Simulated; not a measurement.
# Energy ranking of WSe4 structures

Level of theory: DFT PBE, scalar-relativistic, plane waves, PAW. Settings: cutoff 420 eV, Γ-centred meshes spaced at most about 0.3 Å⁻¹, and about 0.25 Å⁻¹ or finer for metals (2π included), Gaussian smearing. Spin is collinear in cells that carry moments; the others ran without spin or lost their moments.

Formation energies are uncorrected and refer to the elements' standard structures at the same level.

All energies are static (0 K, no zero-point motion). Larger cells and other orderings weren't all tried, so the list isn't exhaustive. No dispersion correction is applied, so the spacing and binding between layers, chains or molecules are poorly described (P-43m, I-43m), and this can change margins and order among such cells. Spin–orbit coupling, which can matter for W, is left out. The reference form of Se is held partly by dispersion forces, which this level lacks. Another magnetic order may lie lower.

Invented guesses were relaxed alike, and ends that match in structure, energy and magnetic state were merged. ΔE counts from the first row. Coordination counts Se atoms around W (those within 1.25 times the shortest such distance or 1.15 times the sum of covalent radii; a plus sign parts nearer from farther groups; the shortest distance is added where it is long for a bond). The ends were matched against large subsets of the Crystallography Open Database and the Materials Project, so a missing match doesn't prove that a structure is unreported.

| # | reached from | type and space group | atoms | Å³/atom | coordination | ΔE (meV/atom) | gap on mesh (eV) | moments | in databases |
| --- | --- | --- | --- | --- | --- | --- | --- | --- | --- |
| 1 | SnI4 type (P-43m) | P-43m (No. 215) | 5 | 32.6 | W 4 | 0 | 0.00 | none | no match |
| 2 | GeF4 type (I-43m) | I-43m (No. 217) | 5 | 35.0 | W 4 | 19 | 0.00 | none | no match |
| 3 | Co4N type (Pm-3m) | Pm-3m (No. 221) | 5 | 23.6 | W 6 | 297 | 0.00 | none | no match |
| 4 | random cell | Im-3m (No. 229) | 5 | 23.1 | W 8 | 438 | 0.00 | parallel, 0.8 μB | no match |
| 5 | random cell | R-3m (No. 166) | 5 | 26.9 | W 6 | 951 | 0.00 | parallel, 2.5 μB | no match |
| 6 | Mn4N type (Pm-3m) | Pm-3m (No. 221) | 5 | 24.5 | W 12+8 from 3.5 Å | 1271 | 0.00 | parallel, 3.4 μB, with smaller opposite ones on Se | no match |

The lowest: Space group P-43m (No. 215), cubic, a = 5.460 Å. W has 4 Se at 2.32 Å; Se is surrounded by 1 W at 2.32 Å. Its energy over the elements is +0.15 eV/atom. A positive value: parting into the elements would lower its energy. An observed structure of this formula, if there is one, may be missing.

```
CELL_PARAMETERS angstrom
5.46020 0.00000 0.00000
0.00000 5.46020 0.00000
0.00000 0.00000 5.46020
ATOMIC_POSITIONS crystal
W 0.00000 0.00000 0.00000
Se 0.24514 0.24514 0.24514
Se 0.75486 0.75486 0.24514
Se 0.24514 0.75486 0.75486
Se 0.75486 0.24514 0.75486
```

The second: Space group I-43m (No. 217), cubic, a = 7.044 Å. W is surrounded by 4 Se at 2.33 Å; Se is surrounded by 1 W at 2.33 Å. Counting Se atoms around W, the first and the second both have W 4. Cells relaxed within their symmetry can be saddle points. Some candidate types were left out of the draw beforehand, so a known form may be missing.

The two lowest structures are packings of the same tetrahedral WSe4 unit, and their small separation reflects how the units are packed rather than any change in W–Se bonding. The short bonds suit strong W d–Se p overlap, but the electron count doesn't. Tungsten has six valence electrons, while four separate selenide ligands would need eight. The missing two probably leave holes in Se lone-pair states, which fits the zero gap and the positive formation energy.

Selenium normally resolves such a shortage by forming Se–Se bonds, but the lowest cell contains none. A less symmetric structure with diselenide groups, keeping tungsten in a lower oxidation state, is therefore a likely route to lower energy.

Higher coordination doesn't raise the energy steadily, since the R-3m cell with six neighbours lies above the eight-coordinate one. In the highest structure, W–Se contacts from 3.5 Å are too long for normal bonds, which suggests that weakly bonded W d electrons carry its large moment. The ranking doesn't test decomposition into the well-known layered WSe2 and selenium.
